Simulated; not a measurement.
VO

```yaml
crystal:
  lattice:
    - [0.00000, 2.12274, 2.12274]
    - [2.12274, 0.00000, 2.12274]
    - [2.12274, 2.12274, 0.00000]
  atoms:
    - { symbol: V, position: [0.00000, 0.00000, 0.00000] }
    - { symbol: O, position: [0.50000, 0.50000, 0.50000] }
```

Atom numbers follow the list: V1, O2.

The cell was built from the rocksalt type and relaxed in the same program, and has space group Fm-3m; it needn't be a known or the stable phase.

Semilocal functionals without U often leave such compounds metallic or with too small a gap, and the real magnetic order may differ.

Other magnetic orders may lie lower; this is the state that the run reached.

Methods: DFT, PBE, all-electron LAPW, scalar-relativistic; DFT, PBE, PAW with the program's default frozen-core files, scalar-relativistic; DFT, PBE, all-electron PAW with datasets made for the crystal, scalar-relativistic.

For LAPW: a Γ-centred 13×13×13 k mesh, Fermi–Dirac smearing of 0.03 eV, basis error target 0.5 meV/atom, spin-polarised from start moments V1 1.5 μB. PAW takes a cutoff of 420 eV at this cell. The crystal-made all-electron datasets (AE datasets) take a cutoff of 420 eV at this cell. The runs share mesh, smearing and spin set-up. Values come from LAPW unless marked.

| Property | Result |
| --- | --- |
| Bader charges (from the PAW run) | V1 +1.42, O2 -1.42 e |
| Moments in the spheres | V1 1.52, O2 0.07 μB |
| Moment of the cell | 1.78 μB |
| Density of states at the Fermi level (0.2 eV bin) | 2.56 states/eV per cell |
| Pressure at this cell | 0.08 GPa |
| Volume per atom | 9.57 Å³ |

Problem. Give the computed value. Löwdin charges (with 0.08 e of the cell spilling out of the atomic basis, so their sizes and signs hang on that basis).

Solution. V1 0.85, O2 -0.77 e.

Problem. Contact hyperfine fields (crystal-made datasets): what does the calculation give?

Solution. V1 -12.0, O2 0.8 T, core polarisation included, positive along the moment of the spin-up electrons.

Problem. Band gap: what does the calculation give?

Solution. none: bands cross the Fermi level, a metal.

Time and hardware: 3 timed runs behind this (inputs of 2 atoms) took 25 to 60 s of wall time each, on one thread (processor not recorded). The program was a development build.
